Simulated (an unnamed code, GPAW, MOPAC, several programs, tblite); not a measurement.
## What each method gives for NiO₂ (2H monolayer)

A free-standing 2H monolayer of NiO₂, relaxed with r2SCAN in the unnamed code, was computed with several methods. In-plane lattice: a = 2.720 Å, b = 2.720 Å, γ = 120.0°; thickness between the outer nuclei 2.19 Å. Around Ni lie 6 O at 1.92 Å; around O lie 3 Ni at 1.92 Å. (Calculated; spin-unpolarised; the phase may be known or hypothetical.)

```
CELL_PARAMETERS angstrom
2.72045 0.00000 0.00000
-1.36023 2.35598 0.00000
0.00000 0.00000 28.47644
ATOMIC_POSITIONS crystal
Ni 0.33333 0.66667 0.31605
O 0.66667 0.33333 0.35455
O 0.66667 0.33333 0.27756
```
Periodic in the plane only; c spans the vacuum.

Gaps and times are for a single point on this cell. Times are rough, from shared hosts (Intel Xeon Processor @ 2.50GHz), and each method has its own mesh and cell size. PM6 (MOPAC), PM7 (MOPAC), GFN1-xTB (tblite), GFN2-xTB (tblite) treat a cluster of cells at its zone centre, which samples few k points: where these miss a band edge, the gap comes out too large for that reason alone. Gaps from k meshes are read at a limited set of points (mesh, symmetry points, PBE's band edges), so each method's own least gap may be somewhat smaller. xTB and the PM methods were fitted mostly to molecules, and can miss a solid's gap by electronvolts. Minimal bases can be far off for gaps. The open d shell was run without spin, which may not be the ground state of these methods, hybrids least of all. d marks a direct gap, i an indirect one (no mark: not told apart).

| method | kind | gap (eV) | atoms computed | processor time |
| --- | --- | --- | --- | --- |
| GFN2-xTB (tblite) | tight binding | 0.14 | 48 | – |
| GFN1-xTB (tblite) | tight binding | 0.17 | 48 | – |
| light PBE (260 eV and a coarse mesh) | light plane-wave | overlap 0.35 | 3 | 7.2 s |
| PM6 (MOPAC) | semi-empirical | 6.22 | 48 | – |
| PBE | semilocal | overlap 0.46 | 3 | 19 s |
| PM7 (MOPAC) | semi-empirical | 6.01 | 48 | – |
| r2SCAN | semilocal | overlap 0.40 | 3 | 45 s |
| PBE/single zeta (GPAW) | small basis | overlap 0.49 | 3 | – |

With PBE and r2SCAN the bands overlap or touch, or nearly. Semilocal functionals can close a real gap, so this doesn't show a metal; small gaps of other methods may in turn close between the points read or with spin-orbit coupling, and the solid may be a semimetal.
